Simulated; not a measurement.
What a trial cell of SrIr3 relaxes into

Computed with an electronic-structure code, DFT PBE, scalar-relativistic, plane waves, PAW. Cutoff 420 eV, Γ-centred k mesh, Gaussian smearing, no spin polarisation in the final step.

The start puts SrIr3 on the BiF3 (D0_3) structure type (Fm-3m, No. 225), with Sr in place of Bi, Ir in place of F, at a guessed volume.

```yaml
crystal:
  lattice:
    - [0.00000, 3.46499, 3.46499]
    - [3.46499, 0.00000, 3.46499]
    - [3.46499, 3.46499, 0.00000]
  atoms:
    - { symbol: Sr, position: [0.00000, 0.00000, 0.00000] }
    - { symbol: Ir, position: [0.50000, 0.50000, 0.50000] }
    - { symbol: Ir, position: [0.25000, 0.25000, 0.25000] }
    - { symbol: Ir, position: [0.75000, 0.75000, 0.75000] }
```

Cell and atoms relax at zero pressure; the relaxation can't lower the symmetry of the start. After a coarse first stage the cell is made exact in the group found at 0.06 Å.

The zero of energy is the elements' standard structures at the same level; no fitted shifts are applied.

Which crystal results?

It keeps Fm-3m (No. 225). The result has the BiF3 (D0_3) structure. Conventional cell: a = 6.592 Å. Sr is coordinated by 8 Ir at 2.85 Å and 6 Ir at 3.30 Å; around Ir on Wyckoff site b (1 atom of the primitive cell) lie 8 Ir at 2.85 Å and 6 Sr at 3.30 Å; Ir on Wyckoff site c (2 atoms of the primitive cell) is coordinated by 4 Ir at 2.85 Å, 4 Sr at 2.85 Å and 6 Ir at 3.30 Å.

```xyz
4
Lattice="0.0000 3.2961 3.2961 3.2961 0.0000 3.2961 3.2961 3.2961 0.0000" Properties=species:S:1:pos:R:3 pbc="T T T"
Sr    0.0000    0.0000    0.0000
Ir    3.2961    3.2961    3.2961
Ir    1.6481    1.6481    1.6481
Ir    4.9442    4.9442    4.9442
```

What are its volume, energy, density and gap?

The volume per atom is 17.91 Å³. The density is 15.40 g/cm³. The energy over the elements is 0.76 eV/atom and the gap on the 12×12×12 mesh is 0 eV (a metal).

The final run used a 12×12×12 mesh on its 4-atom cell and 0.10 eV smearing. For metals, differences of a few meV/atom aren't resolved. Spin–orbit coupling is left out. A structure relaxed within its symmetry needn't be a true minimum.

Cost: 3 runs of about 0.94 core-minutes in all, on Arm Neoverse V1 (shared hosts).